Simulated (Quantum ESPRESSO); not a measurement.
Crystal: ZrCu.

```
Zr Cu
1.0
     0.00000    2.51092    2.69924
     2.47308    0.00000    2.69924
     2.47308    2.51092    0.00000
Zr Cu
1 1
Direct
  0.50000 0.50000 0.50000
  0.00000 0.00000 0.00000
```

The cell was built by a generator and needn't be a form met in nature.

Base run:

- Program: Quantum ESPRESSO 7.5
- Functional: PBE
- Potentials or basis: SSSP 1.3 efficiency PBE
- Cutoff: 748 eV
- Density cutoff: 5987 eV
- k mesh: 9 × 9 × 9
- Occupations: fermi-dirac, width 0.05 eV
- Spin: no spin polarisation

Its results: band gap on the k mesh none (metal or under the smearing width); pressure 21.0 GPa.

Task: The run is repeated on the same cell with these changes: functional from PBE to PBEsol; other keys from none to mixing_beta = 0.9. What comes out?

Result: Band gap on the k mesh none (metal or under the smearing width); pressure 15.4 GPa.

Caveats: so large a pressure means that the cell lies far from this level's equilibrium, or that cutoff or potentials fall short; the potentials were made for another functional, which shifts forces and pressure (some runs).

Wall time of the runs with 2 atoms in the input: PBE single point, 31 s; PBEsol single point, 31 s. They ran on one thread of AMD EPYC 9R45 (Zen 5). The times give a sense of scale, and aren't a controlled comparison. The hosts were shared with other jobs.
